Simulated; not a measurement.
## BAs with Zn replacing B — gradients around a point defect

Defect: Zn replacing B, cell charge -1, 54 atoms; a supercell of BAs (zinc blende type, F-43m) built from an entry of the Crystallography Open Database (COD), with the ions relaxed around the defect (PBE).

Space group F-43m (No. 216); a = 14.3310 Å.

| site | Wyckoff | site symmetry | x | y | z |
| --- | --- | --- | --- | --- | --- |
| Zn | 4a | -43m | 0.0000 | 0.0000 | 0.0000 |
| B2 | 48h | ..m | 0.1682 | 0.9989 | 0.1682 |
| B5 | 16e | .3m | 0.3333 | 0.8333 | 0.1667 |
| B9 | 16e | .3m | 0.6664 | 0.6664 | 0.3336 |
| B15 | 24f | 2.mm | 0.5000 | 0.6668 | 0.5000 |
| As28 | 16e | .3m | 0.0903 | 0.9097 | 0.0903 |
| As29 | 24g | 2.mm | 0.2500 | 0.9176 | 0.2500 |
| As33 | 48h | ..m | 0.5831 | 0.7505 | 0.4169 |
| As41 | 16e | .3m | 0.4167 | 0.5833 | 0.4167 |
| As54 | 4c | -43m | 0.7500 | 0.2500 | 0.7500 |

One atom of each set is listed; the run and its k-mesh use a cell of 54 atoms with edges of 10.13, 10.13, 10.13 Å.

Level of theory: DFT, r2SCAN, plane waves and PAW, scalar-relativistic, 500 eV cutoff, Γ-centred 2×2×2 k-points, Fermi–Dirac smearing 0.01 eV, cell charge -1.

C_Q = eQV_zz/h, which is 24.18 MHz for Q = 1 b and V_zz = 10²¹ V/m²; η = (V_xx − V_yy)/V_zz.

Moments used: Q(67Zn) = 122.0 mb; Q(75As) = 311.0 mb; Q(11B) = 40.59 mb.

(1) List the sites by distance from the defect with their parameters.

Answers

(1) The run is not spin-polarised.

```
site  atoms alike  distance (Å)  V_zz (10²¹ V/m²)     η  C_Q (MHz)
  Zn            1          0.00              0.00     –          0
As28            4          2.24            -16.66  0.00       -125
  B2           12          3.41             -0.32  0.62     -0.314
As33           12          3.95              0.55  0.41       4.17
 B15            6          4.78            -0.037  0.71     -0.036
As29            6          5.20             -3.26  0.98      -24.5
  B5            4          5.85             0.029  0.00      0.029
  B9            4          5.85             0.042  0.00      0.041
As41            4          6.21             -0.28  0.00      -2.09
As54            1          6.21              0.00     –          0
```

In the pure host every site is cubic and has no gradient, so all of these come from the defect and its images; values under about 0.05 can also be noise of the relaxation.

The impurity has 4 As at 2.24 Å.

The defect repeats with the cell of 54 atoms, so it feels its images. As29, B5, B9, As41 and As54 lie about as near to a second image as to the first, so V_zz and η there (zeros too) aren't those beside a lone defect. The relaxation keeps the site symmetry -43m of the start, so the impurity can't leave its site; a start off the site could end lower. A uniform background compensates the cell's charge. Where η is near 1 the sign of V_zz means little.

Run time: a run of the calculation behind this (54 atoms in its input) took 51 s of wall time on 4 threads of Arm Neoverse V1, with a peak memory of 5.2 GiB. Command: `dft run input.yaml --threads 4 --pin off --max-ram 8192MiB --backend cpu --events-out ev --progress --plain --runs-dir out`. The machine was shared, so the time is rough. The program was a development build.
